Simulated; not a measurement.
# NiCl2, rutile type: two electronic states of one cell

Aim: solve NiCl2, rutile type (a known structure type filled with other elements, at an estimated volume) from each of its saved states, at one geometry and mesh, and see which is lowest and how they differ.

Program: an electronic-structure code. Level of theory: DFT, PBE, with U_eff = 1.76 eV on Ni d, plane waves, PAW. These are calculated values, not measurements.

### 1 The structure

It takes space group P4_2/mnm (No. 136, tetragonal). The conventional cell has a = 5.812 Å, b = 5.812 Å, c = 3.821 Å, α = 90.00°, β = 90.00°, γ = 90.00°. Ni (site symmetry mmm) is surrounded by 6 Cl at 2.50 Å. Cl (site symmetry m2m) is surrounded by 3 Ni at 2.50 Å.

As a file:

```cif
data_structure
_symmetry_space_group_name_H-M 'P 1'
_symmetry_Int_Tables_number 1
_cell_length_a 5.8124
_cell_length_b 5.8124
_cell_length_c 3.8208
_cell_angle_alpha 90.000
_cell_angle_beta 90.000
_cell_angle_gamma 90.000
_cell_volume 129.08
loop_
_atom_site_label
_atom_site_type_symbol
_atom_site_fract_x
_atom_site_fract_y
_atom_site_fract_z
_atom_site_occupancy
Ni1 Ni 0.00000 0.00000 0.00000 1
Ni2 Ni 0.50000 0.50000 0.50000 1
Cl1 Cl 0.30400 0.30400 0.00000 1
Cl2 Cl 0.69600 0.69600 0.00000 1
Cl3 Cl 0.80400 0.19600 0.50000 1
Cl4 Cl 0.19600 0.80400 0.50000 1
```

The states: A, Ni1 up, Ni2 up (collinear spin); B, Ni1 up, Ni2 down (collinear spin). Each run reads its own saved solution as saved_state.

### 2 Run from state A

The input, input.yaml:

```yaml
crystal:
  lattice:
    - [5.81241872, 0.0, 0.0]
    - [0.0, 5.81241872, 0.0]
    - [0.0, 0.0, 3.82080319]
  atoms:
    - { symbol: Ni, position: [0.0, 0.0, 0.0], spin: 2.0 }
    - { symbol: Ni, position: [0.5, 0.5, 0.5], spin: 2.0 }
    - { symbol: Cl, position: [0.304, 0.304, 0.0] }
    - { symbol: Cl, position: [0.696, 0.696, 0.0] }
    - { symbol: Cl, position: [0.804, 0.196, 0.5] }
    - { symbol: Cl, position: [0.196, 0.804, 0.5] }
kpoints:
  mp_grid: { grid: [4, 4, 6], shift: [0, 0, 0] }
magnetization:
  spin_polarized: true
scf:
  occupations: { method: gaussian, width: 0.012 }
  lower_state_search: "off"
  max_iter: 200
hamiltonian:
  pseudopotentials: { kind: paw }
  xc: pbe
  hubbard:
    sites: [{ species: Ni, l: d, u_eff: 1.76 }]
    projectors: all-electron-ortho-atomic
basis:
  ecutwfc: 420
  fft_grid_basis: typed
output:
  forces: true
  stress: true
  eigenvalues: true
  bader: true
  populations: true
  elf: true
  write_potential: true
  volumetric_format: npy
  dos:
    e_range: [-12, 8]
    de: 0.05
    projected: { site_lists: { Cl: [Cl], Ni: [Ni] } }
checkpoint:
  read: saved_state
```

Standard output, cut to the lines that bear on the results:

```text
Warning: checkpoint.read: basis.xc_grid differs: saved 1, current 2 (points along each axis for each point of the dense box; where the key is left out runs that use forces, runs that use the stress, dielectric runs by a finite field, finite-displacement phonons, runs of [...]
Warning: RAYON_NUM_THREADS=1 ignored (pool sized by the plan → 1); use --threads N
Ni: projections on atomic orbitals take those of the free atom [Ne] 3s2 3p6 3d8 4s2, of charge +0.00 (hamiltonian.pseudopotentials.projection_atoms); the dataset's partial waves leave at most 1.6e-6 of an orbital's norm unspanned inside its sphere
Cl: projections on atomic orbitals take those of the free atom [Ne] 3s2 3p5, of charge +0.00 (hamiltonian.pseudopotentials.projection_atoms); the dataset's partial waves leave at most 2.1e-7 of an orbital's norm unspanned inside its sphere
[...]
Pseudopotentials: kind: paw
Pseudopotential: Ni, paw, valence charge 18, recommended cutoff 420 eV (normal), Ni.paw
Pseudopotential: Cl, paw, valence charge 7, recommended cutoff 420 eV (normal), Cl.paw
Functional definition: PBE
[...]
Crystal: 6 atoms, lattice volume = 129.083 Å³
Basis set: ecut = 420 eV, 2553 PW (Γ), exchange–correlation on 80×80×54 points (8 copies of the dense FFT grid, shifted against one another)
Bands: 41, of which v1, the nominal top of the filled ones, is band 32 counted from 1 (31 counted from 0)
Symmetry: 16 space group operations
Space group: P42/mnm (ITA 136), of the structure as read, at distance tolerance 5.1e-5 Å
[...]
Per-site moments (μB) at R_I (Å): [(1.6102290021029664, 1.0307881735555144), (1.6102290021029655, 1.0307881735555144), (0.16100193491167258, 1.0307881735555144), (0.16100193491167267, 1.0307881735555144), (0.161001934911673, 1.0307881735555144), (0.16100193491167303, 1.0307881735555144)]
Free energy (F): -15999.591172 eV
[...]
E sigma→0 (E₀):  -15999.591172 eV
Fermi energy:    4.429933 eV
[...]
--- Forces (eV/Å), atoms counted from 1 ---
  atom   1  Ni     0.00000000    -0.00000000     0.00000000
  atom   2  Ni     0.00000000     0.00000000    -0.00000000
  atom   3  Cl     0.12329133     0.12329133     0.00000000
  atom   4  Cl    -0.12329133    -0.12329133    -0.00000000
  atom   5  Cl     0.12329133    -0.12329133    -0.00000000
  atom   6  Cl    -0.12329133     0.12329133     0.00000000
[...]
--- Stress (GPa, compression-positive) ---
       -3.348427       0.000000       0.000000
        0.000000      -3.348427       0.000000
        0.000000       0.000000      -6.256026
  P = ⅓ Tr σ = -4.3176 GPa (-43.176 kbar)
--- Band table (eV; the first three rows and the last of 48) ---
[...]
Occupation matrices written to <dir>
--- Löwdin populations: 6 sites ---
  site symbol       q [e]    m [muB]
     0     Ni     16.9535     1.5703
     1     Ni     16.9535     1.5703
     2     Cl      7.4538     0.2146
     3     Cl      7.4538     0.2146
     4     Cl      7.4538     0.2146
     5     Cl      7.4538     0.2146
  spilling = 0.004340 (of n_electrons = 64.000000)
--- Bader charges: 6 sites ---
  site symbol  charge [e]  shift [e]    m [muB]
     0     Ni      1.0710     0.0025     1.6170
     1     Ni      1.0710     0.0025     1.6170
     2     Cl     -0.5355     0.0013     0.1915
     3     Cl     -0.5355     0.0013     0.1915
     4     Cl     -0.5355     0.0013     0.1915
     5     Cl     -0.5355     0.0013     0.1915
  estimated error of the sums over rays = 1.0e-4 e
```

It took 63 s on 1 thread of an Arm CPU, shared host; peak memory 0.52 GiB.

### 3 State A: levels and charges

Counts of states in windows (eV from the Fermi level; tetrahedra), total and projected:

```
from    to  total    up  down  Cl p  Ni d
-6.0  -5.0   1.79  1.67  0.12  0.90  0.72
-5.0  -4.0   5.63  3.93  1.71  2.80  2.40
-4.0  -3.0   8.75  5.88  2.88  3.74  4.78
-3.0  -2.0  10.85  3.91  6.93  5.50  5.12
-2.0  -1.0   8.72  4.34  4.38  5.63  2.97
-1.0   0.0   4.24  2.27  1.97  3.47  0.75
 0.0   1.0   1.64  0.00  1.64  0.18  1.40
 1.0   2.0   2.36  0.00  2.36  0.63  1.68
 2.0   3.0   0.00  0.00  0.00  0.00  0.00
 3.0   4.0   0.07  0.06  0.01  0.01  0.00
```

On the mesh the valence top lies at -0.44 eV and the conduction bottom at 0.44 eV on this scale.

Gathered by element (positive charge: electrons given up): Löwdin charges also hold the electrons that the projection spills.

| element | atoms | Bader charge (e) | Bader volume (Å³) | Löwdin charge (e) | Bader moment, size (μB) |
| --- | --- | --- | --- | --- | --- |
| Ni | 2 | +1.07 | 11.9 | +1.05 | 1.62 |
| Cl | 4 | -0.54 | 26.3 | -0.45 | 0.19 |

The Löwdin projection spills 0.4 % of the electrons and depends on the orbitals chosen; where it disagrees with Bader's partition, neither is an observable.

Eigenvalues of the corrected shells' occupation matrices:

| atom | shell | spin | eigenvalues |
| --- | --- | --- | --- |
| Ni1 | d | up | 1.00 1.00 1.00 1.00 1.00 |
| Ni1 | d | down | 0.21 0.22 0.99 0.99 1.00 |
| Ni2 | d | up | 1.00 1.00 1.00 1.00 1.00 |
| Ni2 | d | down | 0.21 0.22 0.99 0.99 1.00 |

The main site moments: Ni1 up, Ni2 up.

### 4 State B: the run

Changes to input.yaml since step 2:

```diff
@@ -7,3 +7,3 @@
     - { symbol: Ni, position: [0.0, 0.0, 0.0], spin: 2.0 }
-    - { symbol: Ni, position: [0.5, 0.5, 0.5], spin: 2.0 }
+    - { symbol: Ni, position: [0.5, 0.5, 0.5], spin: -2.0 }
     - { symbol: Cl, position: [0.304, 0.304, 0.0] }
@@ -14,2 +14,16 @@
   mp_grid: { grid: [4, 4, 6], shift: [0, 0, 0] }
+  band_path:
+    path:
+      - [0.0, 0.0, 0.0]
+      - [0.0, 0.5, 0.0]
+      - [0.5, 0.5, 0.0]
+      - [0.0, 0.0, 0.0]
+      - [0.0, 0.0, 0.5]
+      - [0.0, 0.5, 0.5]
+      - [0.5, 0.5, 0.5]
+      - [0.0, 0.0, 0.5]
+      - [0.0, 0.5, 0.0]
+      - [0.0, 0.5, 0.5]
+      - [0.5, 0.5, 0.0]
+    npoints: 6
 magnetization:
```

Standard output, cut to the lines that bear on the results:

```text
Warning: checkpoint.read: basis.xc_grid differs: saved 1, current 2 (points along each axis for each point of the dense box; where the key is left out runs that use forces, runs that use the stress, dielectric runs by a finite field, finite-displacement phonons, runs of [...]
Warning: RAYON_NUM_THREADS=1 ignored (pool sized by the plan → 1); use --threads N
Ni: projections on atomic orbitals take those of the free atom [Ne] 3s2 3p6 3d8 4s2, of charge +0.00 (hamiltonian.pseudopotentials.projection_atoms); the dataset's partial waves leave at most 1.6e-6 of an orbital's norm unspanned inside its sphere
Cl: projections on atomic orbitals take those of the free atom [Ne] 3s2 3p5, of charge +0.00 (hamiltonian.pseudopotentials.projection_atoms); the dataset's partial waves leave at most 2.1e-7 of an orbital's norm unspanned inside its sphere
[...]
[... 2 set-up lines as earlier in the session ...]
[...]
  atom   4  Cl    -0.12366461    -0.12366461    -0.00000000
  atom   5  Cl     0.12366605    -0.12366605     0.00000000
  atom   6  Cl    -0.12366605     0.12366605    -0.00000000
[...]
--- Stress (GPa, compression-positive) ---
       -3.725118       0.000004       0.000000
        0.000004      -3.725118       0.000000
        0.000000       0.000000      -7.086619
  P = ⅓ Tr σ = -4.8456 GPa (-48.456 kbar)
--- Band table (eV; the first three rows and the last of 56) ---
[...]
Occupation matrices written to <dir>
--- Löwdin populations: 6 sites ---
  site symbol       q [e]    m [muB]
     0     Ni     16.9809     1.5058
     1     Ni     16.9809    -1.5058
     2     Cl      7.4408    -0.0692
     3     Cl      7.4408    -0.0692
     4     Cl      7.4408     0.0692
     5     Cl      7.4408     0.0692
  spilling = 0.004297 (of n_electrons = 64.000000)
--- Bader charges: 6 sites ---
  site symbol  charge [e]  shift [e]    m [muB]
     0     Ni      1.0488     0.0025     1.5352
     1     Ni      1.0488     0.0025    -1.5352
     2     Cl     -0.5244     0.0013    -0.0571
     3     Cl     -0.5244     0.0013    -0.0571
     4     Cl     -0.5244     0.0013     0.0571
     5     Cl     -0.5244     0.0013     0.0571
  estimated error of the sums over rays = 1.1e-4 e
```

Wall time 87 s (1 thread of an Arm CPU, shared host); peak memory 0.76 GiB.

### 5 State B: levels and charges

States per cell by energy window, from dos.tsv and pdos.tsv (tetrahedra; eV from the Fermi level):

```csv
from,to,total,up,down,Cl p,Ni d
-6.0,-5.0,1.33,0.67,0.67,0.82,0.32
-5.0,-4.0,6.25,3.12,3.12,3.04,2.77
-4.0,-3.0,7.52,3.76,3.76,4.04,3.23
-3.0,-2.0,11.19,5.61,5.61,5.01,6.00
-2.0,-1.0,11.04,5.52,5.52,6.91,3.98
-1.0,0.0,2.65,1.33,1.33,2.14,0.51
0.0,1.0,0.44,0.22,0.22,0.06,0.35
1.0,2.0,3.56,1.78,1.78,0.82,2.66
2.0,3.0,0.00,0.00,0.00,0.00,0.00
3.0,4.0,0.07,0.03,0.03,0.01,0.00
```

On the mesh the valence top lies at -0.67 eV and the conduction bottom at 0.67 eV on this scale.

Gathered by element (positive charge: electrons given up): Löwdin charges also hold the electrons that the projection spills.

```
element  atoms  Bader charge (e)  Bader volume (Å³)  Löwdin charge (e)  Bader moment, size (μB)
     Ni      2             +1.05               12.0              +1.02                     1.54
     Cl      4             -0.52               26.3              -0.44                     0.06
```

The Löwdin projection spills 0.4 % of the electrons and depends on the orbitals chosen; where it disagrees with Bader's partition, neither is an observable.

Occupation eigenvalues of the Hubbard shells:

```csv
atom,shell,spin,eigenvalues
Ni1,d,up,0.99 0.99 0.99 1.00 1.00
Ni1,d,down,0.23 0.24 0.99 0.99 1.00
Ni2,d,up,0.23 0.24 0.99 0.99 1.00
Ni2,d,down,0.99 0.99 0.99 1.00 1.00
```

The main site moments: Ni1 up, Ni2 down.

### 6 Comparison

```
state  free energy (meV/atom)  largest site moment (μB)  size of the net moment (μB/cell)  gap (eV)  pressure (GPa)  largest force (eV/Å)  SCF cycles
    A                    25.2                      1.61                              4.00      0.88            -4.3                  0.17          10
    B                     0.0                      1.54                              0.00      1.34            -4.8                  0.17          13
```

State B wins by 25.2 meV per atom over A. Gaps that take in a band path and gaps read on the mesh alone aren't sampled alike. At the same volume their pressures differ by 0.5 GPa. Every run converged, so convergence alone does not show that a state is the lowest.

Limits of this run: gaps of Fe, Co and Ni magnets can come out low on these datasets.
